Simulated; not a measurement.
# Ionic part of the dielectric constant of RbCl at -0.4 GPa, mode by mode

Computed with an electronic-structure code, DFT LDA, scalar-relativistic, plane waves, PAW. Plane waves to 420 eV; Γ-centred k mesh 6×6×6; fixed occupations. No spin polarisation. Phonons by linear response, acoustic sum rule imposed.

It takes space group F-43m (No. 216, cubic). Conventional cell: a = 7.180 Å, b = 7.180 Å, c = 7.180 Å, α = 90.00°, β = 90.00°, γ = 90.00°. Rb (site symmetry -43m) has 4 Cl at 3.11 Å as nearest neighbours. Cl (site symmetry -43m) is surrounded by 4 Rb at 3.11 Å.

The cell is the ideal cubic zincblende prototype; this isn't the usual structure of the compound.

The primitive cell has V = 92.55 Å³ and ε∞,zz = 2.015. Each polar mode adds Δε = (4.92064×10⁷/V)·S/ν² along z, with S its oscillator strength in e²/amu, ν in cm⁻¹ and V in Å³.

Question: From these modes, find each Δε and ε0,zz.
```tsv
ν (cm⁻¹)	S_zz (e²/amu)
133.8	0.04514
```

Answer:
```
ν (cm⁻¹)    Δε
   133.8  1.34
```

The sum is 1.340, so ε0,zz = 3.35; the run's tensor has 3.35.

Question: Where do the longitudinal modes lie for a wave vector along z?

Answer: At 173 cm⁻¹. The Lyddane–Sachs–Teller product Π(ν_LO/ν_TO)² = 1.66 matches ε0/ε∞ = 1.66.

Cost: 1 run of about 3.4 core-minutes, on Intel Xeon Processor @ 2.50GHz (Skylake/Cascade Lake) (shared hosts).